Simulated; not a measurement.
Input

```yaml
crystal:
  lattice:
    - [2.8986784676, 0.0, 0.0]
    - [-1.4493392338, 2.5103291904, 0.0]
    - [0.0, 0.0, 5.3132506599]
  atoms:
    - { symbol: Nb, position: [0.3333333333, 0.6666666667, 0.25] }
    - { symbol: Nb, position: [0.6666666667, 0.3333333333, 0.75] }
hamiltonian:
  xc: r2scan
  pseudopotentials:
    kind: paw
    paw:
      Nb: "pseudopotentials/Nb.paw"
basis:
  ecutwfc: 500
  fft_grid_basis: typed
kpoints:
  mp_grid: { grid: [14, 14, 7], shift: [0, 0, 0] }
magnetization:
  spin_polarized: false
scf:
  occupations: { method: fermi_dirac, width: 0.1 }
  lower_state_search: "off"
output:
  stress: true
```

and its output:

```
Engine: dft, x86_64-unknown-linux-gnu
Pseudopotentials: kind: paw
Pseudopotential: Nb, paw, valence charge 13, recommended cutoff 500 eV (meta_gga) 
Functional definition: r2SCAN
  parameter k0 = 0.174
  parameter k1 = 0.065
  parameter a1 = 4.9479
  exchange = r2scan_x(k0 = k0, k1 = k1, a1 = a1)
  correlation = r2scan_c
Crystal: 2 atoms, lattice volume = 38.663 Å³
Basis set: ecut = 500 eV, 931 PW (Γ), exchange–correlation on 96×96×160 points (64 copies of the dense FFT grid, shifted against one another)
Bands: 17, of which v1, the nominal top of the filled ones, is band 13 counted from 1 (12 counted from 0)
Symmetry: 24 space group operations
Space group: P63/mmc (ITA 194), of the structure as read, at distance tolerance 3.4e-5 Å
k-points: 96 of 1372
Non-local potential: Nb, projectors of the file, l = 0: 3, l = 1: 2, l = 2: 2, l = 3: 1
PAW form: soft (Blöchl's): semilocal exchange-correlation on the pseudo side does not see the compensation charge
PAW frozen core: Nb, regenerated for the run's functional (the file was generated under x = pbe(κ = 0.804, μ = 0.2195149727645171), c = pbe(β = 0.06672455060314922))
PAW one-centre angular grid: Nb, 590 points (default); XC on 160 Gauss nodes
Initial density: superposition of atomic densities (neutral atoms: chi_scale 0, normalization atom), corrected by the library's trained network
Initial wavefunctions: pseudopotential atomic-orbital guess
Functional: x = r2scan, c = r2scan; τ floored in thin density (d = 2e-4 eV/Å³)
SCF iter   1: F=-9126.649228 eV  HF=-9126.650071 eV  |F-HF|=8.43e-4  |Δ(HF+E_count)|=         —  Δρ=8.84e-3  dr2=1.61e-2  dr2_τ=2.16e-2  ethr=1.77e-3  ⟨swp⟩=5.0  Hψ=8031  notcnv=0
SCF iter   2: F=-9126.652541 eV  HF=-9126.653362 eV  |F-HF|=8.20e-4  |Δ(HF+E_count)|=   3.29e-3  Δρ=5.05e-3  dr2=4.83e-3  dr2_τ=3.56e-4  ethr=6.21e-5  ⟨swp⟩=2.1  Hψ=3682  notcnv=0
SCF iter   3: F=-9126.653623 eV  HF=-9126.653589 eV  |F-HF|=3.33e-5  |Δ(HF+E_count)|=   2.28e-4  Δρ=6.67e-4  dr2=1.25e-4  dr2_τ=4.14e-6  ethr=1.86e-5  ⟨swp⟩=2.2  Hψ=3030  notcnv=0
SCF iter   4: F=-9126.653638 eV  HF=-9126.653632 eV  |F-HF|=5.53e-6  |Δ(HF+E_count)|=   4.28e-5  Δρ=1.76e-4  dr2=8.44e-6  dr2_τ=1.90e-6  ethr=4.82e-7  ⟨swp⟩=2.6  Hψ=2959  notcnv=0
SCF iter   5: F=-9126.653640 eV  HF=-9126.653639 eV  |F-HF|=1.38e-7  |Δ(HF+E_count)|=   7.31e-6  Δρ=3.49e-5  dr2=3.57e-7  dr2_τ=2.88e-8  ethr=3.24e-8  ⟨swp⟩=2.2  Hψ=2282  notcnv=0
SCF iter   6: F=-9126.653640 eV  HF=-9126.653640 eV  |F-HF|=7.57e-9  |Δ(HF+E_count)|=   1.79e-7  Δρ=6.71e-6  dr2=1.17e-8  dr2_τ=6.51e-10  ethr=3.85e-10  ⟨swp⟩=4.0  Hψ=5516  notcnv=0
SCF 1 converged in 6 iterations: F = -9126.653640 eV  dr2 = 1.17e-8
SCF converged after 6 iterations
Free energy (F): -9126.653640 eV
Harris-Foulkes:  -9126.653640 eV  (|F-HF|=7.57e-9)
Internal energy: -9126.562791 eV  (E = F + TS)
E sigma→0 (E₀):  -9126.608215 eV
Entropy (-TS):   -0.090849 eV (-45.424 meV/atom)
Fermi energy:    16.703022 eV
--- Per-component energies (eV) ---
  E_band       = -193.422652
  E_kinetic    = 784.313042
  E_local      = -1476.921800  (includes V_loc(G=0)·N_el)
  E_nonlocal   = 238.796296
  E_hartree    = 458.992178
  E_xc         = -337.757453
  E_vxc        = -471.139695  (∫ρ·V_xc dr)
  E_paw        = -6180.228885  (= ΣΔE_a)
  E_vpaw       = -216.135622  (= ΣTr[D̂ρ^β])
  E_aug_tail   = 0.000008  (compensation charges beyond the density's cutoff)
  E_vtau       = 29.681875  (kinetic-family band-sum trace: ∫τ·v_τ [+ j·A + Jᵃ·Aᵃ] dr)
  E_ewald      = -2613.371316
  E_core_change = -0.384861  (= ΣΔE_core)
  E_smearing   = -0.090849  (= −TS)
  E_closure    = -0.000000  (closes the sum)
  Σ components = -9126.653640   (vs F -9126.653640, Δ=0.00e0)
--- Stress (GPa, compression-positive) ---
       -6.337971       0.000000       0.000000
       -0.000000      -6.337971       0.000000
        0.000000       0.000000      -5.685955
  P = ⅓ Tr σ = -6.1206 GPa (-61.206 kbar)
```

Command:

```sh
dft run input.yaml --threads 1 --pin off --max-ram 3584MiB --backend cpu --events-out ev --progress --plain --runs-dir out
```

On 1 thread of Intel(R) Xeon(R) Platinum 8259CL CPU @ 2.50GHz (Skylake/Cascade Lake) (shared host) this took about 13 s of wall time and 11 s of CPU time.
